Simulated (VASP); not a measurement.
# Si (a cell with a defect) in VASP: relaxation of the atoms with PBE

Aim: the relaxation of the atoms of Si (a cell with a defect) with PBE.

Program: VASP 6.6.1. These are calculated values, not measurements. Logs are shortened: lines on timing, memory, paths and dates and some standing lists are left out, and cuts for length are marked.

### Step 1. Starting point

The cell holds a defect, 63 atoms: a = 10.938 Å, b = 10.938 Å, c = 10.938 Å, α = 90.00°, β = 90.00°, γ = 90.00°.

The cell was built by a generator and needn't be a form met in nature.

### Step 2. Relaxation of the atoms, PBE

Input file INCAR:

```
SYSTEM = Si
PREC = Accurate
ENCUT = 300
EDIFF = 1E-6
ISMEAR = -1
SIGMA = 0.05
LREAL = .FALSE.
LASPH = .TRUE.
NELM = 80
ALGO = Normal
ISIF = 2
LWAVE = .FALSE.
LCHARG = .FALSE.
GGA = PE
IBRION = 2
NSW = 60
EDIFFG = -0.005
```

Input file KPOINTS:

```
Automatic mesh
0
G
  2 2 2
  0 0 0
```

Input file POSCAR:

```
Si
1.0
   10.9380000000      0.0000000000      0.0000000000
    0.0000000000     10.9380000000      0.0000000000
    0.0000000000      0.0000000000     10.9380000000
Si
63
Direct
    0.7500000000      0.2500000000      0.0000000000
    0.7500000000      0.0000000000      0.2500000000
    0.0000000000      0.0000000000      0.0000000000
    0.2500000000      0.2500000000      0.0000000000
    0.5000000000      0.5000000000      0.0000000000
    0.7500000000      0.7500000000      0.0000000000
    0.2500000000      0.0000000000      0.2500000000
    0.5000000000      0.2500000000      0.2500000000
    0.7500000000      0.5000000000      0.2500000000
    0.5000000000      0.0000000000      0.5000000000
    0.7500000000      0.2500000000      0.5000000000
    0.7500000000      0.0000000000      0.7500000000
    0.0000000000      0.5000000000      0.0000000000
    0.2500000000      0.7500000000      0.0000000000
    0.0000000000      0.2500000000      0.2500000000
    0.2500000000      0.5000000000      0.2500000000
    0.5000000000      0.7500000000      0.2500000000
    0.0000000000      0.0000000000      0.5000000000
    0.2500000000      0.2500000000      0.5000000000
    0.5000000000      0.5000000000      0.5000000000
    0.7500000000      0.7500000000      0.5000000000
    0.2500000000      0.0000000000      0.7500000000
    0.5000000000      0.2500000000      0.7500000000
    0.7500000000      0.5000000000      0.7500000000
    0.0000000000      0.7500000000      0.2500000000
    0.0000000000      0.5000000000      0.5000000000
    0.2500000000      0.7500000000      0.5000000000
    0.0000000000      0.2500000000      0.7500000000
    0.2500000000      0.5000000000      0.7500000000
    0.5000000000      0.7500000000      0.7500000000
    0.0000000000      0.7500000000      0.7500000000
    0.6250000000      0.1250000000      0.1250000000
    0.8750000000      0.3750000000      0.1250000000
    0.8750000000      0.1250000000      0.3750000000
    0.1250000000      0.1250000000      0.1250000000
    0.3750000000      0.3750000000      0.1250000000
    0.6250000000      0.6250000000      0.1250000000
    0.8750000000      0.8750000000      0.1250000000
    0.3750000000      0.1250000000      0.3750000000
    0.6250000000      0.3750000000      0.3750000000
    0.8750000000      0.6250000000      0.3750000000
    0.6250000000      0.1250000000      0.6250000000
    0.8750000000      0.3750000000      0.6250000000
    0.8750000000      0.1250000000      0.8750000000
    0.1250000000      0.6250000000      0.1250000000
    0.3750000000      0.8750000000      0.1250000000
    0.1250000000      0.3750000000      0.3750000000
    0.3750000000      0.6250000000      0.3750000000
    0.6250000000      0.8750000000      0.3750000000
    0.1250000000      0.1250000000      0.6250000000
    0.3750000000      0.3750000000      0.6250000000
    0.6250000000      0.6250000000      0.6250000000
    0.8750000000      0.8750000000      0.6250000000
    0.3750000000      0.1250000000      0.8750000000
    0.6250000000      0.3750000000      0.8750000000
    0.8750000000      0.6250000000      0.8750000000
    0.1250000000      0.8750000000      0.3750000000
    0.1250000000      0.6250000000      0.6250000000
    0.3750000000      0.8750000000      0.6250000000
    0.1250000000      0.3750000000      0.8750000000
    0.3750000000      0.6250000000      0.8750000000
    0.6250000000      0.8750000000      0.8750000000
    0.1250000000      0.8750000000      0.8750000000
```

Potentials or basis: VASP PAW PBE potentials, release 64 (Si).

On the command line:

```bash
> cat potpaw_PBE.64/Si/POTCAR > POTCAR
> mpirun -np 1 vasp_std > vasp.out
```

OUTCAR:

```text
SYSTEM = Si
   PREC = Accurate
   ENCUT = 300
   EDIFF = 1E-6
   ISMEAR = -1
   LREAL = .FALSE.
   LASPH = .TRUE.
   NELM = 80
   ISIF = 2
   GGA = PE
   IBRION = 2
   NSW = 60
   EDIFFG = -0.005

 ion  position               nearest neighbor table
   1  0.750  0.250  0.000-  32 2.37  33 2.37  44 2.37  55 2.37
   2  0.750  0.000  0.250-  32 2.37  34 2.37  38 2.37  49 2.37
   3  0.000  0.000  0.000-  35 2.37  38 2.37  44 2.37  63 2.37
   4  0.250  0.250  0.000-  35 2.37  36 2.37  54 2.37  60 2.37
   5  0.500  0.500  0.000-  36 2.37  37 2.37  55 2.37  61 2.37
   6  0.750  0.750  0.000-  37 2.37  38 2.37  56 2.37  62 2.37
[... 43 lines left out ...]
  50  0.125  0.125  0.625-  18 2.37  19 2.37  22 2.37  28 2.37
  51  0.375  0.375  0.625-  19 2.37  20 2.37  23 2.37  29 2.37
  52  0.625  0.625  0.625-  20 2.37  21 2.37  24 2.37  30 2.37
  53  0.875  0.875  0.625-  12 2.37  18 2.37  21 2.37  31 2.37
  54  0.375  0.125  0.875-   4 2.37  22 2.37  23 2.37
  55  0.625  0.375  0.875-   1 2.37   5 2.37  23 2.37  24 2.37
  56  0.875  0.625  0.875-   6 2.37  13 2.37  24 2.37  31 2.37
  57  0.125  0.875  0.375-   7 2.37  18 2.37  25 2.37  27 2.37
  58  0.125  0.625  0.625-  26 2.37  27 2.37  29 2.37  31 2.37
  59  0.375  0.875  0.625-  10 2.37  22 2.37  27 2.37  30 2.37
  60  0.125  0.375  0.875-   4 2.37  13 2.37  28 2.37  29 2.37
  61  0.375  0.625  0.875-   5 2.37  14 2.37  29 2.37  30 2.37
  62  0.625  0.875  0.875-   6 2.37  12 2.37  30 2.37
  63  0.125  0.875  0.875-   3 2.37  14 2.37  22 2.37  31 2.37

  LATTYP: Found a simple cubic cell.
 ALAT       =    10.9380000000

  Lattice vectors:

 A1 = (  10.9380000000,   0.0000000000,   0.0000000000)
 A2 = (   0.0000000000,  10.9380000000,   0.0000000000)
 A3 = (   0.0000000000,   0.0000000000,  10.9380000000)

Analysis of symmetry for initial positions (statically):
=====================================================================
 Subroutine PRICEL returns:
 Original cell was already a primitive cell.

 Routine SETGRP: Setting up the symmetry group for a
 simple cubic supercell.

 Subroutine GETGRP returns: Found 24 space group operations
 (whereof  8 operations were pure point group operations)
 out of a pool of 48 trial point group operations.

The static configuration has the point symmetry D_2d.
 The point group associated with its full space group is T_d .

Analysis of symmetry for dynamics (positions and initial velocities):
=====================================================================
 Subroutine PRICEL returns:
 Original cell was already a primitive cell.

 Routine SETGRP: Setting up the symmetry group for a
 simple cubic supercell.

 Subroutine GETGRP returns: Found 24 space group operations
 (whereof  8 operations were pure point group operations)
 out of a pool of 48 trial point group operations.

The dynamic configuration has the point symmetry D_2d.
 The point group associated with its full space group is T_d .

 Subroutine INISYM returns: Found 24 space group operations
 (whereof  8 operations are pure point group operations),
 and found     1 'primitive' translations

----------------------------------------------------------------------------------------

                                     Primitive cell

  volume of cell :    1308.6206

  direct lattice vectors                    reciprocal lattice vectors
    10.938000000  0.000000000  0.000000000     0.091424392  0.000000000  0.000000000
     0.000000000 10.938000000  0.000000000     0.000000000  0.091424392  0.000000000
     0.000000000  0.000000000 10.938000000     0.000000000  0.000000000  0.091424392

  length of vectors
    10.938000000 10.938000000 10.938000000     0.091424392  0.091424392  0.091424392

  position of ions in fractional coordinates (direct lattice)
     0.750000000  0.250000000  0.000000000
     0.750000000  0.000000000  0.250000000
     0.000000000  0.000000000  0.000000000
     0.250000000  0.250000000  0.000000000
     0.500000000  0.500000000  0.000000000
     0.750000000  0.750000000  0.000000000
[... 55 lines left out ...]
     0.625000000  0.875000000  0.875000000
     0.125000000  0.875000000  0.875000000

  ion indices of the primitive-cell ions
[... 96 lines left out ...]
  0.500000  0.500000  0.500000      1.000000
   k-points           NKPTS =      4   k-points in BZ     NKDIM =      4   number of bands    NBANDS=    158
   number of dos      NEDOS =    301   number of ions     NIONS =     63
   total plane-waves  NPLWV = 262144
   dimension x,y,z NGX =    64 NGY =   64 NGZ =   64
   dimension x,y,z NGXF=   128 NGYF=  128 NGZF=  128
   ions per type =              63
   NGX,Y,Z   is equivalent  to a cutoff of   9.73,  9.73,  9.73 a.u.
   NGXF,Y,Z  is equivalent  to a cutoff of  19.45, 19.45, 19.45 a.u.
 SYSTEM =  Si
   PREC   = accura    normal or accurate (medium, high low for compatibility)
   ISTART =      0    job   : 0-new  1-cont  2-samecut
   ICHARG =      2    charge: 1-file 2-atom 10-const
   ISPIN  =      1    spin polarized calculation?
   LNONCOLLINEAR =      F non collinear calculations
   LSORBIT =      F    spin-orbit coupling
   LASPH  =      T    aspherical Exc in radial PAW
   ENCUT  =  300.0 eV  22.05 Ry    4.70 a.u.  15.45 15.45 15.45*2*pi/ulx,y,z
   NELM   =     80;   NELMIN=  2; NELMDL= -5     # of ELM steps
   EDIFF  = 0.1E-05   stopping-criterion for ELM
   LREAL  =      F    real-space projection
   EDIFFG = -.5E-02   stopping-criterion for IOM
   NSW    =     60    number of steps for IOM
   IBRION =      2    ionic relax: 0-MD 1-quasi-New 2-CG
   NFREE  =      1    steps in history (QN), initial steepest desc. (CG)
   ISIF   =      2    stress and relaxation
   ISYM   =      2    0-nonsym 1-usesym 2-fastsym
   POTIM  = 0.5000    time-step for ionic-motion
   TEBEG  =    0.0;   TEEND  =   0.0 temperature during run
   PSTRESS=    0.0 pullay stress
   NELECT =     252.0000    total number of electrons
   NUPDOWN=      -1.0000    fix difference up-down
   EMIN   =  10.00;   EMAX   =-10.00  energy-range for DOS
   EFERMI =   0.00;   METHOD = LEGACY
   ISMEAR =    -1;   SIGMA  =   0.05  broadening in eV -4-tet -1-fermi 0-gaus
   EFERMI_NEDOS =   21; number of points for ismear=-14 and -15
   IALGO  =     38    algorithm
   IMIX   =      4    mixing-type and parameters
     AMIX     =   0.40;   BMIX     =  1.00
     AMIX_MAG =   1.60;   BMIX_MAG =  1.00
  volume/ion in A,a.u.               =      20.77       140.17
  Fermi-wavevector in a.u.,A,eV,Ry     =   0.945374  1.786498 12.159968  0.893732
  Thomas-Fermi vector in A             =   2.073270
   LORBIT       =      0    0 simple, 1 ext, 2 COOP (PROOUT), +10 PAW based schemes
   GGA     = PE    functional components
   LHFCALC =     F    Hartree Fock is set to
   AEXX    =    0.0000 exact exchange contribution
   IVDW    =     0    specifies the selected vdW correction
   LEPSILON=     F    determine dielectric tensor
   LRPA    =     F    only Hartree local field effects (RPA)
 conjugate gradient relaxation of ions
 non-spin polarized calculation
  energy-cutoff  :      300.00
  volume of cell :     1308.62
 maximum number of plane-waves:     15515
 NGX is ok and might be reduce to    64
   NGX = 31   NGY = 31   NGZ = 31

--------------------------------------- Ionic step        1  -------------------------------------------

 number of electron     252.0000031 magnetization

 Free energy of the ion-electron system (eV)
  ---------------------------------------------------
  ext. energy  EPLUGINS =         0.00000000
  ---------------------------------------------------
  free energy    TOTEN  =      -337.81641769 eV

  energy without entropy =     -337.75338463  energy(sigma->0) =     -337.78490116

------------------------ aborting loop because EDIFF is reached ----------------------------------------

  FORCE on cell =-STRESS in cart. coord.  units (eV):
  Direction    XX          YY          ZZ          XY          YZ          ZX
  --------------------------------------------------------------------------------------
  -------------------------------------------------------------------------------------
  Total       -4.0175248     -4.0175248     -4.0175248      0.0000000     -0.0000000      0.0000000
  in kB       -4.9187573     -4.9187573     -4.9187573      0.0000000     -0.0000000      0.0000000
  external PRESSURE =      -4.9187573 kB  Pullay stress =       0.0000000 kB
[... 272 lines left out ...]
  FREE ENERGIE OF THE ION-ELECTRON SYSTEM (eV)
  ---------------------------------------------------
  free  energy   TOTEN  =      -337.8556481016 eV

  energy  without entropy=     -337.7929463626  energy(sigma->0) =     -337.82429723

[... ionic steps 4 to 10 ...]

--------------------------------------- Ionic step       11  -------------------------------------------

 number of electron     252.0000022 magnetization

------------------------ aborting loop because EDIFF is reached ----------------------------------------
[... 189 lines left out ...]
--------------------------------------- Ionic step       13  -------------------------------------------

 number of electron     252.0000022 magnetization

 Free energy of the ion-electron system (eV)
  ---------------------------------------------------
  ext. energy  EPLUGINS =         0.00000000
  ---------------------------------------------------
  free energy    TOTEN  =      -337.95252496 eV

  energy without entropy =     -337.89698959  energy(sigma->0) =     -337.92475728

 E-fermi :   5.7107     XC(G=0):  -9.2804

 val. band max:        5.3797490235   @ k =   0.5000   0.0000   0.0000
 cond. band min:       5.7499298643   @ k =   0.5000   0.0000   0.0000
 fundamental gap:      0.3701808408
 Fermi energy:         5.7106564909

 k-point     1 :       0.0000    0.0000    0.0000
  band No.  band energies     occupation
      1      -6.2925      2.00000
      2      -5.2577      2.00000
      3      -5.2577      2.00000
      4      -5.2538      2.00000
      5      -5.2538      2.00000
      6      -5.2538      2.00000
[... 553 lines left out ...]
    137       7.0377      0.00000
    138       7.0502      0.00000
 [bands above 138 left out]

------------------------ aborting loop because EDIFF is reached ----------------------------------------

  FORCE on cell =-STRESS in cart. coord.  units (eV):
  Direction    XX          YY          ZZ          XY          YZ          ZX
  --------------------------------------------------------------------------------------
  -------------------------------------------------------------------------------------
  Total       -8.1799788     -8.1799788     -8.1799788     -0.0000000      0.0000000     -0.0000000
  in kB      -10.0149550    -10.0149550    -10.0149550     -0.0000000      0.0000000     -0.0000000
  external PRESSURE =     -10.0149550 kB  Pullay stress =       0.0000000 kB
[... 78 lines left out ...]
  FREE ENERGIE OF THE ION-ELECTRON SYSTEM (eV)
  ---------------------------------------------------
  free  energy   TOTEN  =      -337.9525249606 eV

  energy  without entropy=     -337.8969895916  energy(sigma->0) =     -337.92475728

 reached required accuracy - stopping structural energy minimisation
```

Wall time 65 min (1 thread of Intel Xeon Platinum 8488C (Sapphire Rapids), shared host); peak memory 0.71 GiB.

Results:

- Free energy: -337.9525 eV
- Energy gained by relaxing: 2.2 meV/atom
- Ionic steps: 13
- Pressure after relaxing: -1.0 GPa
- Band gap on the k mesh: none (metal or under the smearing width)

Forces in eV/Å, atoms in the order of the input:
```
Si   0.000  0.000  0.000
Si   0.000  0.000  0.000
Si   0.000  0.000  0.000
Si   0.000  0.000  0.000
Si   0.000  0.000  0.000
Si   0.000  0.000  0.000
Si   0.000  0.000  0.000
Si   0.000  0.000  0.000
Si   0.001  0.000  0.001
Si   0.000  0.000  0.000
Si   0.001  0.001  0.000
Si   0.000  0.000  0.000
Si   0.000  0.000  0.000
Si   0.000  0.000  0.000
Si   0.000  0.001  0.001
Si  -0.001  0.000  0.001
Si   0.000  0.000  0.000
Si   0.000  0.000  0.000
Si  -0.001  0.001  0.000
Si   0.000  0.000  0.000
Si   0.001 -0.001  0.000
Si   0.000  0.000  0.000
Si   0.000  0.000  0.000
Si   0.001  0.000 -0.001
Si   0.000 -0.001  0.001
Si   0.000  0.000  0.000
Si  -0.001 -0.001  0.000
Si   0.000  0.001 -0.001
Si  -0.001  0.000 -0.001
Si   0.000  0.000  0.000
Si   0.000 -0.001 -0.001
Si   0.001  0.001  0.001
Si   0.000  0.000 -0.001
Si   0.000 -0.001  0.000
Si   0.000  0.000  0.000
Si   0.000  0.000  0.000
Si   0.000  0.000  0.000
Si   0.000  0.000  0.000
Si   0.000  0.000  0.000
Si  -0.001  0.000  0.000
Si   0.001 -0.001  0.001
Si   0.000  0.000  0.000
Si   0.001  0.001 -0.001
Si   0.000  0.000  0.000
Si   0.000  0.000 -0.001
Si  -0.001 -0.001  0.001
Si  -0.001  0.001  0.001
Si   0.001  0.000  0.000
Si   0.000  0.000  0.000
Si   0.000 -0.001  0.000
Si   0.001  0.000  0.000
Si  -0.001  0.000  0.000
Si   0.000  0.001  0.000
Si  -0.001  0.001 -0.001
Si   0.000  0.000  0.000
Si   0.000  0.000  0.001
Si   0.000  0.001  0.000
Si  -0.001 -0.001 -0.001
Si   0.000  0.000  0.000
Si   0.000  0.000  0.001
Si   0.000  0.000  0.000
Si   0.001 -0.001 -0.001
Si   0.000  0.000  0.000
```

The path:
```tsv
step	energy change (eV)	largest force (eV/Å)	pressure (GPa)
1	0.0000	0.2336	-0.49
2	-0.0329	0.2336	-0.52
3	-0.0392	0.2588	-0.54
4	-0.0661	0.2404	-0.60
5	-0.1094	0.1849	-0.79
6	-0.1116	0.1693	-0.84
7	-0.1325	0.0680	-0.94
8	-0.1342	0.0344	-0.98
9	-0.1358	0.0129	-0.99
10	-0.1359	0.0124	-1.00
11	-0.1361	0.0098	-1.00
12	-0.1361	0.0093	-1.00
13	-0.1361	0.0020	-1.00
```

Final structure:
```
Si
1.0
    10.93800    0.00000    0.00000
     0.00000   10.93800    0.00000
     0.00000    0.00000   10.93800
Si
63
Direct
  0.74652 0.24652 0.00040
  0.74652 0.00040 0.24652
  0.00000 0.00000 0.00000
  0.25348 0.24652 0.99960
  0.50000 0.50000 0.00000
  0.74652 0.75348 0.99960
  0.25348 0.99960 0.24652
  0.50040 0.24652 0.24652
  0.74961 0.49984 0.24961
  0.50000 0.00000 0.50000
  0.74961 0.24961 0.49984
  0.74652 0.99960 0.75348
  0.00000 0.50000 0.00000
  0.25348 0.75348 0.00040
  0.99984 0.24961 0.24961
  0.25039 0.50016 0.24961
  0.49960 0.75348 0.24652
  0.00000 0.00000 0.50000
  0.25039 0.24961 0.50016
  0.50000 0.50000 0.50000
  0.74961 0.75039 0.50016
  0.25348 0.00040 0.75348
  0.49960 0.24652 0.75348
  0.74961 0.50016 0.75039
  0.00016 0.75039 0.24961
  0.00000 0.50000 0.50000
  0.25039 0.75039 0.49984
  0.00016 0.24961 0.75039
  0.25039 0.49984 0.75039
  0.50040 0.75348 0.75348
  0.99984 0.75039 0.75039
  0.61619 0.11619 0.11619
  0.87383 0.37383 0.12503
  0.87383 0.12503 0.37383
  0.12563 0.12479 0.12479
  0.37521 0.37437 0.12479
  0.62479 0.62563 0.12479
  0.87437 0.87521 0.12479
  0.37521 0.12479 0.37437
  0.62503 0.37383 0.37383
  0.87494 0.62506 0.37494
  0.62479 0.12479 0.62563
  0.87494 0.37494 0.62506
  0.87437 0.12479 0.87521
  0.12617 0.62617 0.12503
  0.38381 0.88381 0.11619
  0.12506 0.37494 0.37494
  0.37497 0.62617 0.37383
  0.62479 0.87521 0.37437
  0.12617 0.12503 0.62617
  0.37497 0.37383 0.62617
  0.62503 0.62617 0.62617
  0.87383 0.87497 0.62617
  0.38381 0.11619 0.88381
  0.62479 0.37437 0.87521
  0.87383 0.62617 0.87497
  0.12617 0.87497 0.37383
  0.12506 0.62506 0.62506
  0.37521 0.87521 0.62563
  0.12617 0.37383 0.87497
  0.37521 0.62563 0.87521
  0.61619 0.88381 0.88381
  0.12563 0.87521 0.87521
```

Caveat: the cutoff is under 1.25 times the usual one of these potentials, so pressure, stress and relaxed cells hold a basis-set (Pulay) error.
